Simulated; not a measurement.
## BiTe: from a trial structure to a relaxed crystal

Theory: DFT PBE, scalar-relativistic, plane waves, PAW. Cutoff 420 eV, Γ-centred k mesh, Gaussian smearing, no spin polarisation in the final step.

The start puts BiTe on the nickel arsenide structure type (P6_3/mmc, No. 194), with Bi in place of Ni, Te in place of As, at a guessed volume.

```
CELL_PARAMETERS angstrom
4.71475 0.00000 0.00000
-2.35738 4.08309 0.00000
0.00000 0.00000 6.73536
ATOMIC_POSITIONS crystal
Bi 0.00000 0.00000 0.00000
Bi 0.00000 0.00000 0.50000
Te 0.33333 0.66667 0.25000
Te 0.66667 0.33333 0.75000
```

Cell and atoms relax at zero pressure; the relaxation can't lower the symmetry of the start. After a coarse first stage the cell is made exact in the group found at 0.06 Å.

The zero of energy is the elements' standard structures at the same level; no fitted shifts are applied.

Which crystal results?

It keeps P6_3/mmc (No. 194). The result has the nickel arsenide (Bi on Ni sites) structure. Conventional cell: a = 4.684 Å, c = 7.462 Å. Around Bi lie 6 Te at 3.29 Å and 2 Bi at 3.73 Å; around Te lie 6 Bi at 3.29 Å.

```
Bi Te
1.0
     4.68435    0.00000    0.00000
    -2.34218    4.05677    0.00000
     0.00000    0.00000    7.46232
Bi Te
2 2
Direct
  0.00000 0.00000 0.00000
  0.00000 0.00000 0.50000
  0.33333 0.66667 0.25000
  0.66667 0.33333 0.75000
```

What are its volume, energy, density and gap?

The volume per atom is 35.45 Å³, the density is 7.88 g/cm³ and the energy over the elements is -0.02 eV/atom. The gap on the 12×12×8 mesh is 0 eV (a metal).

The final run used a 12×12×8 mesh on its 4-atom cell and 0.10 eV smearing. For metals, differences of a few meV/atom aren't resolved. Spin–orbit coupling is left out. Symmetry constrained the relaxation, so the result can be a saddle point.

Cost: 3 runs of about 1.4 core-minutes in all, on Intel Xeon 6975P-C (Granite Rapids) (shared hosts).